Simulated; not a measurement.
# two structures of LuAl3: a comparison of enthalpies under pressure

Run with an electronic-structure code, Python API.

The script, `transition_lual3.py`:
```python
'''Pressure at which two phases of LuAl3 cross.'''

import warnings

import dft as az
import numpy as np
from tabulate import tabulate


def cu3au(A, B, a):
    return (
        az.Lattice.cubic(a)
        .space_group(221)
        .atom(A, [0, 0, 0])
        .atom(B, [0, 0.5, 0.5])
    )


def reo3(first, second, a):
    return (
        az.Lattice.cubic(a)
        .space_group(221)
        .atom(first, [0, 0, 0])
        .atom(second, [0.5, 0, 0])
    )


def ground_state(name, crystal, pressure=0.0):
    calc = crystal.calculation()
    calc = calc.functional('PBEsol')
    calc = calc.basis(460)
    calc = calc.kpoints(spacing=0.3)
    calc = calc.occupations('fermi_dirac', width=0.1)
    calc = calc.relax(force_tolerance=0.03, max_steps=60, cell=True, pressure=pressure)
    return calc.run()


def volume_per_atom(outcome):
    return abs(np.linalg.det(outcome.lattice.cell_ang)) / len(outcome.lattice.sites)

warnings.simplefilter('ignore')

phases = {}
phases['Cu3Au'] = cu3au('Lu', 'Al', 4.17)
phases['ReO3'] = reo3('Lu', 'Al', 4.55)

# H = E + PV, with 1 eV per cubic angstrom equal to 160.2 GPa
pressures = [0, 5, 10, 20]
enthalpy, volume = {name: [] for name in phases}, {name: [] for name in phases}
for p in pressures:
    for name, crystal in phases.items():
        o = ground_state(name, crystal, pressure=p)
        volume[name].append(volume_per_atom(o))
        enthalpy[name].append(o.report['energy_sigma0_ev'] / len(o.lattice.sites) + p * volume[name][-1] / 160.21766)
gap = np.array(enthalpy['ReO3']) - np.array(enthalpy['Cu3Au'])
rows = [(p, va, vb, 1000 * d) for p, va, vb, d in zip(pressures, volume['Cu3Au'], volume['ReO3'], gap)]
print(tabulate(rows, headers=['P (GPa)', 'V Cu3Au (A^3/atom)', 'V ReO3 (A^3/atom)', 'H(ReO3) - H(Cu3Au) (meV/atom)'], floatfmt='.4f', tablefmt='simple'))
crossings = [p0 - g0 * (p1 - p0) / (g1 - g0) for p0, p1, g0, g1 in zip(pressures, pressures[1:], gap, gap[1:]) if g0 * g1 < 0]
print('crossing near', [round(float(p), 1) for p in crossings], 'GPa') if crossings else print('no crossing in this range')
```

Running `python transition_lual3.py` prints:
```text
  P (GPa)    V Cu3Au (A^3/atom)    V ReO3 (A^3/atom)    H(ReO3) - H(Cu3Au) (meV/atom)
---------  --------------------  -------------------  -------------------------------
        0               17.8313              43.0522                        1935.8045
        5               16.9133              34.9170                        2587.4904
       10               16.1919              30.6694                        3088.1899
       20               15.0925              25.8284                        3858.0761
no crossing in this range
```

Caveats:
- At a fixed pressure a relaxation lowers the enthalpy F + PV, while F alone can rise.
- For the metals among these phases the mesh is modest: differences between phases can be off by up to 40 meV an atom.
- Only these two structures are compared, at zero temperature and with their symmetry kept; either may be hypothetical, and another phase may be lower than both. Differences under about 40 meV an atom lie within the error of mesh and functional.
- The cells are prototypes set up for this calculation and needn't exist.
- The whole script took 110 s on 1 thread of Arm Neoverse V1, with other jobs on the host, peak memory 0.5 GiB.
